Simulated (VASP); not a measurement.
# ZnO in VASP: notebook

Runs on ZnO. Level: PBE+D3(BJ). Tasks: single point.

Everything below comes from runs of VASP 6.6.1. Logs are shortened: lines on timing, memory, paths and dates and some standing lists are left out, and cuts for length are marked.

## Step 1: The structure

The cell holds a slab with vacuum, 2 atoms: a = 3.271 Å, b = 3.271 Å, c = 28.000 Å, α = 90.00°, β = 90.00°, γ = 120.00°.

The cell was built by a generator and needn't be a form met in nature.

## Step 2: Single point, PBE+D3(BJ)

INCAR reads:

```
PREC     = Accurate       # precision mode
ENCUT    = 520            # plane-wave cutoff, eV
EDIFF    = 1E-7           # SCF threshold, eV
ISMEAR   = 0              # smearing method
SIGMA    = 0.02           # smearing width, eV
LREAL    = F              # projectors in reciprocal space
LASPH    = T              # aspherical terms in the spheres
NELM     = 80             # most SCF steps
ALGO     = Normal         # electronic algorithm
ISIF     = 2              # what is computed and relaxed
LWAVE    = F              # write WAVECAR
LCHARG   = F              # write CHGCAR
LDIPOL   = T            
IDIPOL   = 3            
DIPOL    = 0.5 0.5 0.500
GGA      = PE             # functional
IVDW     = 12             # dispersion correction
NBANDS   = 16             # bands
```

KPOINTS reads:

```
Automatic mesh
0
Gamma
  9 9 1
```

POSCAR reads:

```
ZnO
1.0
    3.2707358225      0.0000000000      0.0000000000
   -1.6353679113      2.8325403113      0.0000000000
    0.0000000000      0.0000000000     28.0000000000
Zn O
1 1
Direct
    0.3333333333      0.6666666667      0.5000000000
    0.6666666667      0.3333333333      0.5000000000
```

Potentials or basis: VASP PAW PBE potentials, release 64 (Zn, O).

The run is started by

```console
$ cat potpaw_PBE.64/Zn/POTCAR potpaw_PBE.64/O/POTCAR > POTCAR
$ mpirun -np 1 vasp_std > vasp.out
```

OUTCAR:

```text
PREC = Accurate
   ENCUT = 520
   EDIFF = 1E-7
   ISMEAR = 0
   LREAL = F
   LASPH = T
   NELM = 80
   ISIF = 2
   GGA = PE
   IVDW = 12
 IVDW          = 12

 ion  position               nearest neighbor table
   1  0.333  0.667  0.500-   2 1.89   2 1.89   2 1.89
   2  0.667  0.333  0.500-   1 1.89   1 1.89   1 1.89

  LATTYP: Found a hexagonal cell.
 ALAT       =     3.2707358225
 C/A-ratio  =     8.5607647696

  Lattice vectors:

 A1 = (   3.2707358225,   0.0000000000,   0.0000000000)
 A2 = (  -1.6353679113,   2.8325403113,   0.0000000000)
 A3 = (   0.0000000000,   0.0000000000,  28.0000000000)

Analysis of symmetry for initial positions (statically):
=====================================================================
 Subroutine PRICEL returns:
 Original cell was already a primitive cell.

 Routine SETGRP: Setting up the symmetry group for a
 hexagonal supercell.

 Subroutine GETGRP returns: Found 12 space group operations
 (whereof 12 operations were pure point group operations)
 out of a pool of 24 trial point group operations.

The static configuration has the point symmetry D_3h.

Analysis of symmetry for dynamics (positions and initial velocities):
=====================================================================
 Subroutine PRICEL returns:
 Original cell was already a primitive cell.

 Routine SETGRP: Setting up the symmetry group for a
 hexagonal supercell.

 Subroutine GETGRP returns: Found 12 space group operations
 (whereof 12 operations were pure point group operations)
 out of a pool of 24 trial point group operations.

The dynamic configuration has the point symmetry D_3h.

 Subroutine INISYM returns: Found 12 space group operations
 (whereof 12 operations are pure point group operations),
 and found     1 'primitive' translations

----------------------------------------------------------------------------------------

                                     Primitive cell

  volume of cell :     259.4057

  direct lattice vectors                    reciprocal lattice vectors
     3.270735822  0.000000000  0.000000000     0.305741599  0.176519994  0.000000000
    -1.635367911  2.832540311  0.000000000     0.000000000  0.353039989  0.000000000
     0.000000000  0.000000000 28.000000000     0.000000000  0.000000000  0.035714286

  length of vectors
     3.270735822  3.270735822 28.000000000     0.353039989  0.353039989  0.035714286

  position of ions in fractional coordinates (direct lattice)
[... 72 lines left out ...]
   ISIF   =      2    stress and relaxation
   ISYM   =      2    0-nonsym 1-usesym 2-fastsym
   POTIM  = 0.5000    time-step for ionic-motion
   TEBEG  =    0.0;   TEEND  =   0.0 temperature during run
   PSTRESS=    0.0 pullay stress
   NELECT =      18.0000    total number of electrons
   NUPDOWN=      -1.0000    fix difference up-down
   EMIN   =  10.00;   EMAX   =-10.00  energy-range for DOS
   EFERMI =   0.00;   METHOD = LEGACY
   ISMEAR =     0;   SIGMA  =   0.02  broadening in eV -4-tet -1-fermi 0-gaus
   EFERMI_NEDOS =   21; number of points for ismear=-14 and -15
   IALGO  =     38    algorithm
   IMIX   =      4    mixing-type and parameters
     AMIX     =   0.40;   BMIX     =  1.00
     AMIX_MAG =   1.60;   BMIX_MAG =  1.00
  volume/ion in A,a.u.               =     129.70       875.28
  Fermi-wavevector in a.u.,A,eV,Ry     =   0.672727  1.271270  6.157482  0.452562
  Thomas-Fermi vector in A             =   1.748934
   LORBIT       =      0    0 simple, 1 ext, 2 COOP (PROOUT), +10 PAW based schemes
   GGA     = PE    functional components
   LHFCALC =     F    Hartree Fock is set to
   AEXX    =    0.0000 exact exchange contribution
   IVDW    =    12    specifies the selected vdW correction
   LEPSILON=     F    determine dielectric tensor
   LRPA    =     F    only Hartree local field effects (RPA)
 non-spin polarized calculation
 Gauss-broadening in eV      SIGMA  =   0.02
  energy-cutoff  :      520.00
  volume of cell :      259.41
 maximum number of plane-waves:      7038
   NGX = 13   NGY = 13   NGZ =105

 dipolmoment           0.000000      0.000000      0.000000 electrons x Angstroem

 number of electron      18.0000026 magnetization

 dipolmoment           0.000000      0.000000     -0.000000 electrons x Angstroem

 Free energy of the ion-electron system (eV)
  ---------------------------------------------------
  ext. energy  EPLUGINS =         0.00000000
  ---------------------------------------------------
  free energy    TOTEN  =        -8.47791000 eV

  energy without entropy =       -8.47791000  energy(sigma->0) =       -8.47791000

 E-fermi :  -4.4964     XC(G=0):  -1.4495

 val. band max:       -4.5884380542   @ k =   0.0000   0.0000   0.0000
 cond. band min:      -2.9298732965   @ k =   0.0000   0.0000   0.0000
 fundamental gap:      1.6585647577
 Fermi energy:        -4.4964242372

 k-point     1 :       0.0000    0.0000    0.0000
  band No.  band energies     occupation
      1     -22.1324      2.00000
      2     -10.7691      2.00000
      3     -10.7691      2.00000
      4      -9.3927      2.00000
      5      -9.3536      2.00000
      6      -9.3536      2.00000
[... 205 lines left out ...]
      3      -9.8653      2.00000
      4      -9.5220      2.00000
      5      -9.4825      2.00000
      6      -8.6955      2.00000
[... 8 lines left out ...]
     15       6.2360      0.00000
     16       6.7357      0.00000

------------------------ aborting loop because EDIFF is reached ----------------------------------------

 vacuum level on the upper side and lower side of the slab       (xc-potential included)        -0.008        -0.008

 Edisp (eV)   -0.16316

 E8    (eV) :    -0.0656

  FORCE on cell =-STRESS in cart. coord.  units (eV):
  Direction    XX          YY          ZZ          XY          YZ          ZX
  --------------------------------------------------------------------------------------
  -------------------------------------------------------------------------------------
  Total       0.25956     0.25956    -0.02156    -0.00000     0.00000    -0.00000
  in kB       1.60313     1.60313    -0.13316    -0.00000     0.00000    -0.00000
  external pressure =        1.02 kB  Pullay stress =        0.00 kB

 VOLUME and BASIS-vectors are now :
 -----------------------------------------------------------------------------
  energy-cutoff  :      520.00
  volume of cell :      259.41
      direct lattice vectors                 reciprocal lattice vectors
     3.270735822  0.000000000  0.000000000     0.305741599  0.176519994  0.000000000
    -1.635367911  2.832540311  0.000000000     0.000000000  0.353039989  0.000000000
     0.000000000  0.000000000 28.000000000     0.000000000  0.000000000  0.035714286

 POSITION                                       TOTAL-FORCE (eV/Angst)
 -----------------------------------------------------------------------------------
     -0.00000      1.88836     14.00000        -0.000000      0.000000      0.000000
      1.63537      0.94418     14.00000         0.000000     -0.000000      0.000000
 -----------------------------------------------------------------------------------
    total drift:                                0.000009     -0.000005     -0.000000

  FREE ENERGIE OF THE ION-ELECTRON SYSTEM (eV)
  ---------------------------------------------------
  free  energy   TOTEN  =        -8.6410735961 eV

  energy  without entropy=       -8.6410735961  energy(sigma->0) =       -8.64107360

 vacuum level on the upper side and lower side of the slab         0.572         0.572
```

OSZICAR:

```text
N       E                     dE             d eps       ncg     rms          rms(c)
DAV:   1     0.117115692299E+03    0.11712E+03   -0.66895E+03   384   0.824E+02
DAV:   2     0.639986731179E+01   -0.11072E+03   -0.10043E+03   536   0.195E+02
DAV:   3    -0.102969847275E+02   -0.16697E+02   -0.16610E+02   424   0.823E+01
[... 17 lines left out ...]
DAV:  21    -0.847790775705E+01   -0.37966E-05   -0.11402E-07   376   0.295E-03    0.498E-04
DAV:  22    -0.847790941948E+01   -0.16624E-05   -0.38177E-08   328   0.189E-03    0.234E-04
DAV:  23    -0.847790977097E+01   -0.35149E-06   -0.74434E-09   344   0.805E-04    0.250E-04
DAV:  24    -0.847790994843E+01   -0.17745E-06   -0.53910E-09   344   0.564E-04    0.521E-05
DAV:  25    -0.847791000389E+01   -0.55460E-07   -0.67962E-10   344   0.266E-04
   1 F= -.86410736E+01 E0= -.86410736E+01  d E =-.178698E-12
```

Wall time 56 s (1 thread of Intel Xeon 6975P-C (Granite Rapids), shared host); peak memory 0.36 GiB.

What came out:

- Free energy: -8.6411 eV
- Band gap on the k mesh: 1.66 eV, direct
- Dispersion energy per atom: -0.082 eV

A hybrid or GW would open this gap; PBE tends to underestimate it.

## Step 3: Single point, PBE+D3(BJ)

INCAR reads:

```
PREC = Accurate
ENCUT = 520
EDIFF = 1E-7
ISMEAR = 0
SIGMA = 0.02
LREAL = F
LASPH = T
NELM = 60
ALGO = Normal
ISIF = 2
LWAVE = F
LCHARG = F
LDIPOL = T
IDIPOL = 3
DIPOL = 0.5 0.5 0.500
GGA = PE
IVDW = 12
NBANDS = 16
```

KPOINTS is that of step 2.

POSCAR reads:

```
ZnO
1.0
    3.2707358225      0.0000000000      0.0000000000
   -1.6353679113      2.8325403113      0.0000000000
    0.0000000000      0.0000000000     28.0000000000
Zn O
1 1
Direct
    0.3333333333      0.6666666667      0.4999999943
    0.6666666667      0.3333333333      0.5000000057
```

Potentials or basis: VASP PAW PBE potentials, release 64 (Zn, O).

The run is started by

```console
$ cat potpaw_PBE.64/Zn/POTCAR potpaw_PBE.64/O/POTCAR > POTCAR
$ mpirun -np 1 vasp_std > vasp.out
```

Wall time 55 s (1 thread of Intel Xeon 6975P-C (Granite Rapids), shared host); peak memory 0.36 GiB.

It converged, with:

```yaml
Free_energy: -8.6411 eV
Band_gap_on_the_k_mesh: 1.66 eV, direct
Dispersion_energy_per_atom: -0.082 eV
```

Levels at points of the mesh, in eV from the valence-band top:
```
           k point  band 6  band 7  band 8  band 9  band 10  band 11  band 12  band 13
(0.00, 0.00, 0.00)   -4.77   -2.58    0.00    0.00     1.66     4.44     5.10     5.37
```

A hybrid or GW would open this gap; PBE tends to underestimate it.

(Part 1 of 2 ends here.)
